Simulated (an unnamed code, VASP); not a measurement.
## Two plane-wave programs on Ni

Contents of INCAR:

```
SYSTEM = Ni
PREC = Accurate
ENCUT = 520
EDIFF = 1E-7
ISMEAR = -1
SIGMA = 0.1
LREAL = .False.
LASPH = .True.
NELM = 60
ALGO = Normal
ISIF = 2
LWAVE = .False.
LCHARG = .False.
GGA = CA
NBANDS = 17
```

KPOINTS

```
Automatic mesh
0
Gamma
  12 12 12
  0 0 0
```

The input POSCAR:

```
Ni
1.0
    0.0000000000      2.4681546017      2.4681546017
    2.4681546017      0.0000000000      2.4681546017
    2.4681546017      2.4681546017      0.0000000000
Ni
2
Direct
    0.1250000000      0.1250000000      0.1250000000
    0.8750000000      0.8750000000      0.8750000000
```

Input for the unnamed code:

```yaml
crystal:
  lattice:
    - [0.0, 2.4681546017, 2.4681546017]
    - [2.4681546017, 0.0, 2.4681546017]
    - [2.4681546017, 2.4681546017, 0.0]
  atoms:
    - { symbol: Ni, position: [0.125, 0.125, 0.125] }
    - { symbol: Ni, position: [0.875, 0.875, 0.875] }
hamiltonian:
  xc: lda
  pseudopotentials:
    kind: paw
    paw:
      Ni: "pseudopotentials/Ni.paw"
basis:
  ecutwfc: 420
  fft_grid_basis: typed
kpoints:
  mp_grid: { grid: [12, 12, 12], shift: [0, 0, 0] }
magnetization:
  spin_polarized: false
scf:
  occupations: { method: fermi_dirac, width: 0.1 }
  lower_state_search: "off"
output:
  stress: true
```

Alike in both runs: task single point; functional LDA; k mesh 12 × 12 × 12; occupations fermi-dirac, width 0.1 eV; no spin polarisation.

```csv
,VASP,unnamed code
version,VASP 6.6.1,unnamed code
potentials or method,"VASP PAW LDA potentials, release 64 (Ni)","plane waves (420 eV) with PAW, scalar-relativistic"
plane-wave cutoff (eV),520,420
valence electrons in the cell,20,36
```

VASP gave:

```
pressure (GPa) : -0.2
```

**Question.** What did the unnamed code give for the same quantities?

**Answer.** Pressure (GPa): 0.0.

The two sets of potentials don't hold the same shells in valence. The unnamed code warned: «pseudo_functional_mismatch».

Caveats: the run has no spin polarisation. Spin polarisation is off, so any magnetic state and its effect on volume and gap are missing.

Run times:

- unnamed code: 0.82 s of wall time on 2 threads of an Intel Xeon 6975P-C (Granite Rapids), started by `dft run input.yaml --threads 2 --pin off --max-ram 5120MiB --backend cpu --events-out ev --progress --plain --runs-dir out`.

Each time is that of a single run on a host shared with other jobs, which can slow it. A run may also have computed things that aren't shown. The unnamed code was a development build. These times show the scale of the cost.
